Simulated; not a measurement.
# VN: settings compared

Run with:

```bash
dft run input.yaml --threads 1 --pin off --max-ram 2560MiB --backend cpu --events-out ev --progress --plain --runs-dir out
```

Input:

```yaml
crystal:
  lattice:
    - [2.08585, 2.08585, 4.1717]
    - [-2.08585, 2.08585, 0.0]
    - [2.08585, 2.08585, 0.0]
  atoms:
    - { symbol: V, position: [0.0, 0.0, 0.0], spin: -1.1 }
    - { symbol: V, position: [0.5, 0.5, 0.0], spin: 1.1 }
    - { symbol: "N", position: [0.0, 0.5, 0.5] }
    - { symbol: "N", position: [0.5, 0.0, 0.5] }
kpoints:
  mp_grid: { grid: [7, 7, 7], shift: [0, 0, 0] }
magnetization:
  spin_polarized: true
scf:
  occupations: { method: fermi_dirac }
hamiltonian:
  pseudopotentials: { kind: paw }
  xc: r2scan
basis:
  ecutwfc: 500
output:
  forces: true
  stress: true
  eigenvalues: true
```

Origin of the cell: a known structure type with other elements, at an estimated volume, so it need not be a known compound.

The smearing width isn't typed, so it takes its default of 0.1 eV.

Output of this run (shortened):

```
Pseudopotentials: kind: paw
Pseudopotential: V, paw, valence charge 13, recommended cutoff 500 eV (meta_gga), V.paw
Pseudopotential: N, paw, valence charge 5, recommended cutoff 500 eV (meta_gga), N.paw
Functional definition: r2SCAN
  exchange = r2scan_x(k0 = k0, k1 = k1, a1 = a1)
  correlation = r2scan_c
Crystal: 4 atoms, lattice volume = 36.300 Å³
Basis set: ecut = 500 eV, 919 PW (Γ), exchange–correlation on 160×96×96 points (64 copies of the dense FFT grid, shifted against one another)
Bands: 24, of which v1, the nominal top of the filled ones, is band 18 counted from 1 (17 counted from 0)
Symmetry: 16 space group operations
Space group: P4/mmm (ITA 123), of the structure as read, at distance tolerance 3.3e-5 Å
[… 10 lines left out …]
Starting moments: Σ|m| = 2.2 μB on 2 of 4 sites
Starting magnetic order: antiferromagnet; a translation exchanges its spin sublattices: spin-degenerate at every k-point
Functional: x = r2scan, c = r2scan; τ floored in thin density (d = 2e-4 eV/Å³)
SCF iter   1: F=—  HF=-6609.040989 eV  Δρ=4.87e-2  dr2=3.48e0  dr2_τ=1.55e-1  dr2_m=7.20e-2  M=0.000 μB ∫|m|=1.835 μB
SCF iter   2: F=—  HF=-6608.095023 eV  Δρ=2.64e-2  dr2=8.10e-1  dr2_τ=1.03e-2  dr2_m=3.89e-2  M=0.000 μB ∫|m|=1.958 μB  κ⁻¹=1.0e0(r=1)
SCF iter   3: F=—  HF=-6607.968699 eV  Δρ=1.74e-2  dr2=1.24e-1  dr2_τ=5.88e-3  dr2_m=3.02e-2  M=0.000 μB ∫|m|=2.079 μB  κ⁻¹=5.7e-2(r=2)
SCF iter   4: F=—  HF=-6608.289079 eV  Δρ=1.69e-2  dr2=7.59e-2  dr2_τ=3.74e-3  dr2_m=5.47e-2  M=0.000 μB ∫|m|=2.288 μB
SCF iter   5: F=—  HF=-6608.435592 eV  Δρ=1.50e-2  dr2=5.33e-2  dr2_τ=2.47e-3  dr2_m=4.80e-2  M=0.000 μB ∫|m|=2.368 μB  κ⁻¹=1.0e0(r=1)
[… 7 lines left out …]
SCF iter  13: F=—  HF=-6608.651298 eV  Δρ=4.18e-5  dr2=1.43e-6  dr2_τ=4.23e-8  dr2_m=1.79e-7  M=0.000 μB ∫|m|=2.707 μB  κ⁻¹=7.0e-7(r=8)
SCF iter  14: F=—  HF=-6608.651300 eV  Δρ=2.06e-5  dr2=1.20e-7  dr2_τ=7.27e-9  dr2_m=9.10e-8  M=0.000 μB ∫|m|=2.707 μB  κ⁻¹=1.9e-6(r=8)
SCF iter  15: F=—  HF=-6608.651300 eV  Δρ=6.49e-6  dr2=2.46e-8  dr2_τ=7.28e-10  dr2_m=3.23e-9  M=0.000 μB ∫|m|=2.707 μB  κ⁻¹=3.0e-6(r=8)
SCF iter  16: F=—  HF=-6608.651300 eV  Δρ=4.49e-6  dr2=1.33e-8  dr2_τ=4.03e-10  dr2_m=1.24e-9  M=0.000 μB ∫|m|=2.707 μB  κ⁻¹=2.2e-7(r=8)
SCF iter  17: F=-6608.651300 eV  HF=-6608.651300 eV  Δρ=1.10e-6  dr2=1.43e-9  dr2_τ=1.97e-11  dr2_m=6.76e-11  M=0.000 μB ∫|m|=2.707 μB
SCF 1 converged in 17 iterations: F = -6608.651300 eV  dr2 = 1.43e-9
the search or the solves at the SCF's close seem to have found levels that the self-consistency loop had missed (the run counts 2). By its estimate they hold under 1e-12 electrons; where the […]
this state was not tested for a lower state beside it, because the mixer in use, unlike msr1, does not test its closes by its own steps (another_mixer; see scf.mixing.algorithm and scf.lower_state_search)
SCF converged after 17 iterations
Magnetization: 0.0000 μB (18.0000 up, 18.0000 down)
Absolute magnetization: 2.7055 μB (∫|ρ↑−ρ↓|, with the PAW one-centre terms)
Spin contamination: 1.0311 ħ² per cell (⟨S²⟩ above its minimum at these occupations)
Per-site moments (μB) at R_I (Å): [(-1.073655, 0.860413), (1.073655, 0.860413), (0.014427, 0.860413), (-0.014427, 0.860413)]
Free energy (F): -6608.651300 eV
Harris-Foulkes:  -6608.651300 eV  (|F-HF|=8.05e-10)
Internal energy: -6608.537855 eV  (E = F + TS)
E sigma→0 (E₀):  -6608.594578 eV
Entropy (-TS):   -0.113445 eV (-28.361 meV/atom)
Fermi energy:    17.360292 eV
--- Per-component energies (eV) ---
  E_band       = -262.434407
  E_kinetic    = 937.608332
  E_local      = -1974.866291  (includes V_loc(G=0)·N_el)
  E_nonlocal   = -1.181252
  E_hartree    = 864.929963
  E_xc         = -374.414777
  E_vxc        = -539.263314  (∫ρ·V_xc dr)
  E_paw        = -2500.830610  (= ΣΔE_a)
  E_vpaw       = -448.445363  (= ΣTr[D̂ρ^β])
  E_aug_tail   = 0.000389  (compensation charges beyond the density's cutoff)
  E_vtau       = 33.851818  (kinetic-family band-sum trace: ∫τ·v_τ [+ j·A + Jᵃ·Aᵃ] dr)
  E_ewald      = -3559.192917
[… 4 lines left out …]
--- Forces (eV/Å), atoms counted from 1 ---
  atom   1  V      0.000000     0.000000    -0.000000
  atom   2  V     -0.000000     0.000000    -0.000000
  atom   3  N     -0.000000     0.000000    -0.000000
  atom   4  N      0.000000     0.000000     0.000000
  max |Σ_I F_I| component: 0.0 eV/Å
--- Stress (GPa, compression-positive) ---
      -10.189045      -0.000000      -0.000000
       -0.000000     -10.189045      -0.000000
        0.000000      -0.000000       3.330420
  P = ⅓ Tr σ = -5.6826 GPa (-56.826 kbar)
```

The same input was run again with these changes:

1. `basis.xc_grid` default → 4
2. `scf.convergence.dr2_threshold` default → 1.0e-09; `scf.lower_state_search` default → "off"; `basis.ecutwfc` 500 → "44.1 Ry"
3. `scf.initial_density.chi_scale` default → 0.1; `scf.occupations.method` fermi_dirac → tetrahedron
4. `scf.max_iter` default → [1, 2]

```
 run            end  SCF iterations  P (GPa)  max force component (eV/Å)  moment (μB)  ΔE(σ→0) (meV/atom)
base      converged              17    -5.68                       0.000         0.00                   0
   1      converged              17    -5.68                       0.000         0.00                0.00
   2      converged              21    -5.70                       0.000         0.00               -1.50
   3      converged              17    -5.68                       0.000         0.00               -1.51
   4  input refused               0        –                           –            –                   –
```

Energies are compared only where functional, datasets, charge and starting cell are the same.

Caveats of the base run: one start, so the magnetic state may not be the lowest; the k mesh is coarse if the cell is a metal.

Run 3: forces and stress under tetrahedra may miss the slope of the energy.

The base run ran for 13 s on 1 thread of Intel(R) Xeon(R) Platinum 8375C CPU @ 2.90GHz (Ice Lake), with other jobs on the host, peak memory 0.55 GiB, from the program's own first density.
